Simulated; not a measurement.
## Al2H3: competing structures

Theory: DFT PBE, scalar-relativistic, plane waves, PAW. All cells share a 420 eV cutoff and Γ-centred k meshes spaced at most about 0.3 Å⁻¹ (about 0.25 or finer for metals, 2π included). No spin polarisation.

Energies over the elements count from the elements' standard structures at the same level (H₂ as a molecule), with no fitted energy shifts.

All energies are static (0 K, no zero-point motion). The comparison covers the computed candidates alone. For metals, differences of a few meV/atom aren't resolved. Weakly bound directions are ill-defined at this level, which has no dispersion term (R-3m, P6/mmm), and this can change margins and order among such cells. With hydrogen, zero-point motion can shift formation energies by some tens of meV/atom.

Invented guesses were relaxed alike, and ends that match in structure were merged. ΔE counts from the first row. Coordination counts H atoms around Al (those within 1.25 times the shortest such distance or 1.15 times the sum of covalent radii; a plus sign parts nearer from farther groups; the shortest distance is added where it is long for a bond; a slash parts the counts of unlike sites). The ends were matched against large subsets of the Crystallography Open Database and the Materials Project, so a missing match doesn't prove that a structure is unreported.

| # | reached from | type and space group | atoms | Å³/atom | coordination | ΔE (meV/atom) | gap on mesh (eV) | in databases |
| --- | --- | --- | --- | --- | --- | --- | --- | --- |
| 1 | a relaxed cell, shaken at random and relaxed again | Cm (No. 8) | 10 | 10.7 | Al 2/2+1/6 | 0 | 0.00 | no match |
| 2 | Nd2O3 type (P321) | P321 (No. 150) | 5 | 10.7 | Al 3 | 65 | 0.00 | no match |
| 3 | random cell | R-3m (No. 166) | 5 | 13.2 | Al 3 | 121 | 0.00 | no match |
| 4 | Ni3S2 type (R32) | R32 (No. 155) | 5 | 8.9 | Al 6 | 218 | 0.00 | no match |
| 5 | Tl2F3 type (Pm-3m) | Pm-3m (No. 221) | 5 | 10.1 | Al 6/12 from 2.6 Å | 239 | 0.00 | no match |
| 6 | Ga3Ni2 type (P-3m1) | La2O3 (A sesquioxide), P-3m1 (No. 164) | 5 | 8.9 | Al 7 | 245 | 0.00 | no match |
| 7 | random cell | P4/mmm (No. 123) | 5 | 9.9 | Al 4+4+4 from 2.3 Å | 433 | 0.00 | no match |
| 8 | random cell | P6/mmm (No. 191) | 10 | 11.7 | Al 2/12 from 2.3 Å | 434 | 0.00 | no match |

The lowest: Space group Cm (No. 8), monoclinic, a = 11.913 Å, b = 2.726 Å, c = 6.828 Å, β = 105.0°. Al on its first site is surrounded by 2 H at 1.79–1.82 Å; Al on its second site has 2 H at 1.80–1.81 Å; around Al on its third site lie 6 H at 1.70–1.82 Å; Al on its fourth site has 2 H at 1.77–1.85 Å and 1 H at 2.13 Å; H on its first site is surrounded by 1 Al at 1.72 Å and 1 Al at 1.85 Å; 5 more sites not described. Its energy over the elements is +0.17 eV/atom. The separate elements lie lower, so it is unstable against them. An observed structure of this formula, if there is one, may be missing.

```xyz
10
Lattice="5.9563 -1.3628 0.0000 5.9563 1.3628 0.0000 -1.7684 0.0000 6.5951" Properties=species:S:1:pos:R:3 pbc="T T T"
Al    1.6674    0.0000    4.3049
Al    5.2119    0.0000    4.9374
Al    4.2726    0.0000    1.8144
Al    1.3689    0.0000    0.7580
H     3.1936    0.0000    0.4697
H    11.1691    0.0000    1.0562
H     9.3841    0.0000    2.5339
H     5.3373    0.0000    3.1368
H     3.4024    0.0000    4.8451
H     1.4885    0.0000    2.5241
```

The second: Space group P321 (No. 150), trigonal, a = 3.884 Å, c = 4.101 Å. Al has 3 H at 1.73 Å; around H lie 2 Al at 1.73 Å. Counting H atoms around Al, the first has Al 2/2+1/6 and the second has Al 3. Shaken at random and relaxed again, row 6 falls into row 1, 245 meV/atom lower, so it is a saddle point or a shallow minimum. Cells without such a test can be saddle points.

Space group P321 (No. 150). a = 3.884 Å, b = 3.884 Å, c = 4.101 Å, α = 90.00°, β = 90.00°, γ = 120.00°
```
atom  site  symmetry       x       y       z
  Al    2d       3..  0.3333  0.6667  0.2721
   H    3e       .2.  0.3192  0.3192  0.0000
```

Some types were kept out of the candidates beforehand, so the set may lack a known form.
